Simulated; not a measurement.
# W5C: from a guess to a relaxed structure

These are results of DFT PBE, scalar-relativistic, plane waves, PAW, not measurements. Cutoff 420 eV, Gaussian smearing, Γ-centred meshes. Cell and atoms relax first on a coarse mesh, the cell is then made exact in the group found at 0.06 to 0.08 Å, and last on a converged mesh; the steps can't lower the symmetry of their start. No spin polarisation.

This trial cell of W5C was written down by chemical analogy (I4/mmm, No. 139). Its size is a guess.

```
W C
1.0
    -1.57500    1.57500    9.10000
     1.57500   -1.57500    9.10000
     1.57500    1.57500   -9.10000
W C
5 1
Direct
  0.61800 0.61800 0.00000
  0.38200 0.38200 0.00000
  0.00000 0.00000 0.00000
  0.79500 0.79500 0.00000
  0.20500 0.20500 0.00000
  0.50000 0.50000 0.00000
```

The zero of energy is the elements' standard structures at the same level; no fitted shifts are applied.

Task: What does it relax into?

Result: The symmetry stays I4/mmm (No. 139). The volume per atom shrinks by 3.5 %, from 15.0 to 14.5 Å³. The shortest distance goes from 2.15 Å (W–C) to 2.06 Å (W–C). Conventional cell: a = 3.142 Å, c = 17.658 Å. Around W on a site of symmetry 4mm lie 1 C at 2.06 Å, 4 W at 2.69 Å and 9 W at 3.03–3.18 Å; W on a site of symmetry 4/mmm has 4 C at 2.22 Å and 12 W at 3.03–3.14 Å; W on a second site of symmetry 4mm is surrounded by 8 W at 2.69–2.77 Å and 5 W at 3.14–3.18 Å; C is surrounded by 2 W at 2.06 Å and 4 W at 2.22 Å.

Space group I4/mmm (No. 139). a = 3.142 Å, b = 3.142 Å, c = 17.658 Å, α = 90.00°, β = 90.00°, γ = 90.00°
```csv
atom,site,symmetry,x,y,z
W,4e,4mm,0.5000,0.5000,0.1168
W,2a,4/mmm,0.0000,0.0000,0.0000
W,4e,4mm,0.5000,0.5000,0.2969
C,2b,4/mmm,0.5000,0.5000,0.0000
```

Task: How does it come out in energy, and is it a metal?

Result: The energy over the elements is +0.16 eV/atom and the gap on the 14×14×14 mesh of the 6-atom cell is 0 eV (a metal).

A positive value: parting into the elements would lower its energy.

The last run used Gaussian smearing of 0.10 eV. These runs have no spin–orbit coupling, which can matter for W. The reference form of C is held partly by dispersion forces, which this level lacks. Symmetry constrained the relaxation, so the result can be a saddle point.

Run times: of two of the runs behind this (PBE cell relaxation; inputs of 6 atoms), the shorter took 57 s of wall time and the longer 4.3 min, on one thread of Arm Neoverse V2. Launch command: `dft run input.yaml --threads 1 --pin off --max-ram 2560MiB --backend cpu --events-out ev --progress --plain --runs-dir out`. The hosts were shared, so the times are rough. The program was a development build.
